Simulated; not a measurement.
# La, hcp: geometry optimisation

Computed with DFT, r2SCAN, plane waves (500 eV) with PAW, scalar-relativistic. The PAW files were generated under PBE, with cores re-solved for the functional.

k-point mesh 10×10×5, Fermi-Dirac smearing 0.1 eV, no spin polarisation. Cell and atoms relax.

Starting structure:

```cif
data_structure
_symmetry_space_group_name_H-M 'P 1'
_symmetry_Int_Tables_number 1
_cell_length_a 3.7542
_cell_length_b 3.7542
_cell_length_c 6.1307
_cell_angle_alpha 90.000
_cell_angle_beta 90.000
_cell_angle_gamma 120.000
_cell_volume 74.83
loop_
_atom_site_label
_atom_site_type_symbol
_atom_site_fract_x
_atom_site_fract_y
_atom_site_fract_z
_atom_site_occupancy
La1 La 0.33333 0.66667 0.25000 1
La2 La 0.66667 0.33333 0.75000 1
```

Q: The pressure at the start is 0.5 GPa. By how much does the volume change?

A: From 37.42 to 38.27 Å³ per atom, 2.3 %. The final cell has a = 3.825 Å, c = 6.041 Å (c/a = 1.579).

Q: How much energy does the relaxation gain?

A: 3.3 meV per atom.

The r2SCAN relaxation behind this (2 atoms in its input) took 46 s on one thread of Intel Xeon Platinum 8259CL (Skylake/Cascade Lake). The host was shared with other jobs. The program was a development build.
